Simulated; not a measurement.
input.yaml

```yaml
crystal:
  lattice:
    - [2.7239745873, 0.0, 0.0]
    - [-1.3619872936, 2.3590311918, 0.0]
    - [0.0, 0.0, 9.5379209949]
  atoms:
    - { symbol: V, position: [1.0, 0.0, 0.0] }
    - { symbol: V, position: [1.0, 1.0, 0.5] }
    - { symbol: V, position: [0.3333333333, 0.6666666667, 0.25] }
    - { symbol: V, position: [0.6666666667, 0.3333333333, 0.75] }
hamiltonian:
  xc: r2scan
  pseudopotentials:
    kind: paw
    paw:
      V: "pseudopotentials/V.paw"
basis:
  ecutwfc: 500
  fft_grid_basis: typed
kpoints:
  mp_grid: { grid: [15, 15, 4], shift: [0, 0, 0] }
magnetization:
  spin_polarized: false
scf:
  occupations: { method: fermi_dirac, width: 0.1 }
  lower_state_search: "off"
output:
  stress: true
  write_density: true
  write_potential: true
  elf: true
  volumetric_format: npy
```

and its output:

```
Engine: dft, x86_64-unknown-linux-gnu
Pseudopotentials: kind: paw
Pseudopotential: V, paw, valence charge 13, recommended cutoff 500 eV (meta_gga) 
Functional definition: r2SCAN
  parameter k0 = 0.174
  parameter k1 = 0.065
  parameter a1 = 4.9479
  exchange = r2scan_x(k0 = k0, k1 = k1, a1 = a1)
  correlation = r2scan_c
Crystal: 4 atoms, lattice volume = 61.290 Å³
Basis set: ecut = 500 eV, 1511 PW (Γ), exchange–correlation on 80×80×288 points (64 copies of the dense FFT grid, shifted against one another)
Bands: 32, of which v1, the nominal top of the filled ones, is band 26 counted from 1 (25 counted from 0)
Symmetry: 24 space group operations
Space group: P63/mmc (ITA 194), of the structure as read, at distance tolerance 3.9e-5 Å
k-points: 81 of 900
Non-local potential: V, projectors of the file, l = 0: 3, l = 1: 2, l = 2: 3, l = 3: 1
PAW form: soft (Blöchl's): semilocal exchange-correlation on the pseudo side does not see the compensation charge
PAW frozen core: V, regenerated for the run's functional (the file was generated under x = pbe(κ = 0.804, μ = 0.2195149727645171), c = pbe(β = 0.06672455060314922))
PAW one-centre angular grid: V, 590 points (default); XC on 160 Gauss nodes
Initial density: superposition of atomic densities (neutral atoms: chi_scale 0, normalization atom), corrected by the library's trained network
Initial wavefunctions: pseudopotential atomic-orbital guess
Functional: x = r2scan, c = r2scan; τ floored in thin density (d = 2e-4 eV/Å³)
SCF iter   1: F=-11666.831069 eV  HF=-11666.961830 eV  |F-HF|=1.31e-1  |Δ(HF+E_count)|=         —  Δρ=2.08e-2  dr2=2.45e-1  dr2_τ=5.21e-2  ethr=1.77e-3  ⟨swp⟩=3.6  Hψ=18316  notcnv=0
automatic band count: the SCF goes on with 38 bands, as 32 were too few: the levels above may hold too much charge
SCF iter   2: F=-11666.711945 eV  HF=-11667.019047 eV  |F-HF|=3.07e-1  |Δ(HF+E_count)|=   5.72e-2  Δρ=1.74e-2  dr2=3.34e-1  dr2_τ=1.04e-2  ethr=4.70e-4  ⟨swp⟩=2.4  Hψ=6588  notcnv=0  defer=12
SCF iter   3: F=-11663.199878 eV  HF=-11667.187224 eV  |F-HF|=3.99e0  |Δ(HF+E_count)|=   1.68e-1  Δρ=5.51e-2  dr2=4.21e0  dr2_τ=7.27e-2  ethr=4.70e-4  ⟨swp⟩=2.5  Hψ=5502  notcnv=0  defer=10  recentre
SCF iter   4: F=-11667.004322 eV  HF=-11667.007435 eV  |F-HF|=3.11e-3  |Δ(HF+E_count)|=   1.80e-1  Δρ=4.62e-3  dr2=8.95e-3  dr2_τ=7.09e-4  ethr=4.70e-4  ⟨swp⟩=2.1  Hψ=5136  notcnv=0  defer=9
SCF iter   5: F=-11667.010697 eV  HF=-11667.010772 eV  |F-HF|=7.46e-5  |Δ(HF+E_count)|=   3.34e-3  Δρ=1.02e-3  dr2=3.21e-4  dr2_τ=2.44e-5  ethr=1.72e-5  ⟨swp⟩=2.2  Hψ=5379  notcnv=0  defer=8
SCF iter   6: F=-11667.010790 eV  HF=-11667.010838 eV  |F-HF|=4.84e-5  |Δ(HF+E_count)|=   6.62e-5  Δρ=3.03e-4  dr2=4.92e-5  dr2_τ=3.31e-6  ethr=6.18e-7  ⟨swp⟩=2.9  Hψ=6455  notcnv=0  defer=8
SCF iter   7: F=-11667.010832 eV  HF=-11667.010836 eV  |F-HF|=3.78e-6  |Δ(HF+E_count)|=   2.24e-6  Δρ=8.44e-5  dr2=4.78e-6  dr2_τ=1.77e-7  ethr=9.47e-8  ⟨swp⟩=2.1  Hψ=3910  notcnv=0  defer=8
SCF iter   8: F=-11667.010835 eV  HF=-11667.010836 eV  |F-HF|=6.55e-7  |Δ(HF+E_count)|=   2.27e-7  Δρ=3.06e-5  dr2=8.94e-7  dr2_τ=1.87e-8  ethr=9.19e-9  ⟨swp⟩=2.3  Hψ=4013  notcnv=0  defer=8
SCF iter   9: F=-11667.010836 eV  HF=-11667.010836 eV  |F-HF|=8.10e-8  |Δ(HF+E_count)|=   7.62e-8  Δρ=8.43e-6  dr2=8.98e-8  dr2_τ=1.59e-9  ethr=1.92e-10  ⟨swp⟩=5.6  Hψ=14300  notcnv=0
SCF 1 converged in 9 iterations: F = -11667.010836 eV  dr2 = 8.98e-8
SCF converged after 9 iterations
Free energy (F): -11667.010836 eV
Harris-Foulkes:  -11667.010836 eV  (|F-HF|=8.10e-8)
Internal energy: -11666.788509 eV  (E = F + TS)
E sigma→0 (E₀):  -11666.899672 eV
Entropy (-TS):   -0.222327 eV (-55.582 meV/atom)
Fermi energy:    14.446231 eV
--- Per-component energies (eV) ---
  E_band       = -763.220010
  E_kinetic    = 1331.760411
  E_local      = -3931.232226  (includes V_loc(G=0)·N_el)
  E_nonlocal   = -184.476437
  E_hartree    = 1757.453736
  E_xc         = -502.004339
  E_vxc        = -730.640290  (∫ρ·V_xc dr)
  E_paw        = -4481.636477  (= ΣΔE_a)
  E_vpaw       = -812.533980  (= ΣTr[D̂ρ^β])
  E_aug_tail   = 0.000731  (compensation charges beyond the density's cutoff)
  E_vtau       = 48.998487  (kinetic-family band-sum trace: ∫τ·v_τ [+ j·A + Jᵃ·Aᵃ] dr)
  E_ewald      = -5655.590782
  E_core_change = -1.063124  (= ΣΔE_core)
  E_smearing   = -0.222327  (= −TS)
  E_closure    = 0.000000  (closes the sum)
  Σ components = -11667.010836   (vs F -11667.010836, Δ=0.00e0)
--- Stress (GPa, compression-positive) ---
      -16.769697       0.000000       0.000000
        0.000000     -16.769697       0.000000
        0.000000       0.000000     -16.879734
  P = ⅓ Tr σ = -16.8064 GPa (-168.064 kbar)
--- Band table (eV; the first three rows and the last of 81) ---
  k-point 0: bands = ["-52.3488", "-52.3150", "-52.2962", "-52.2621", "-25.2286", "-24.9819", "-24.9637", "-24.7100", "-24.6847", "-24.6847", "-24.6704", "-24.6704", "-24.6356", "-24.6356", "-24.6212", "-24.6212", "7.3908", "9.1907", "9.2008", "11.0819", "13.5705", "13.5755", "14.1159", "14.1560", "14.7324", "14.7324", "14.7625", "14.7625", "14.9585", "14.9585", "15.0047", "15.0047", "16.2620", "16.2620", "16.6218", "16.6218", "16.8320", "16.8320"]
  k-point 1: bands = ["-52.3457", "-52.3243", "-52.2869", "-52.2653", "-25.2094", "-25.0718", "-24.8727", "-24.7303", "-24.6830", "-24.6830", "-24.6731", "-24.6731", "-24.6329", "-24.6329", "-24.6229", "-24.6229", "7.5169", "8.4653", "9.9667", "10.9747", "13.5144", "13.7395", "13.9749", "14.0647", "14.7494", "14.7494", "14.7756", "14.7756", "14.9421", "14.9421", "14.9800", "14.9800", "16.3050", "16.3050", "16.5394", "16.5394", "16.9273", "16.9273"]
  k-point 2: bands = ["-52.3369", "-52.3369", "-52.2742", "-52.2742", "-25.1545", "-25.1545", "-24.7876", "-24.7876", "-24.6786", "-24.6786", "-24.6786", "-24.6786", "-24.6274", "-24.6274", "-24.6274", "-24.6274", "7.8854", "7.8854", "10.6074", "10.6074", "13.6595", "13.6595", "13.9251", "13.9251", "14.7802", "14.7802", "14.7802", "14.7802", "14.9379", "14.9379", "14.9379", "14.9379", "16.4116", "16.4116", "16.4116", "16.4116", "17.0792", "17.0792"]
  k-point 80: bands = ["-52.2037", "-52.2037", "-52.1851", "-52.1851", "-25.1338", "-25.1338", "-25.0834", "-25.0834", "-25.0748", "-25.0748", "-25.0188", "-25.0188", "-24.8385", "-24.8385", "-24.8198", "-24.8198", "12.7248", "12.7248", "12.8933", "12.8933", "12.9088", "12.9088", "12.9240", "12.9240", "13.8960", "13.8960", "13.9922", "13.9922", "15.3902", "15.3902", "15.9875", "15.9875", "16.8735", "16.8735", "17.0460", "17.0460", "21.2430", "21.2430"]
```

Command:

```sh
dft run input.yaml --threads 1 --pin off --max-ram 3584MiB --backend cpu --events-out ev --progress --plain --runs-dir out
```

On 1 thread of Intel(R) Xeon(R) Platinum 8259CL CPU @ 2.50GHz (Skylake/Cascade Lake) (shared host) this took about 41 s of wall time and 36 s of CPU time.
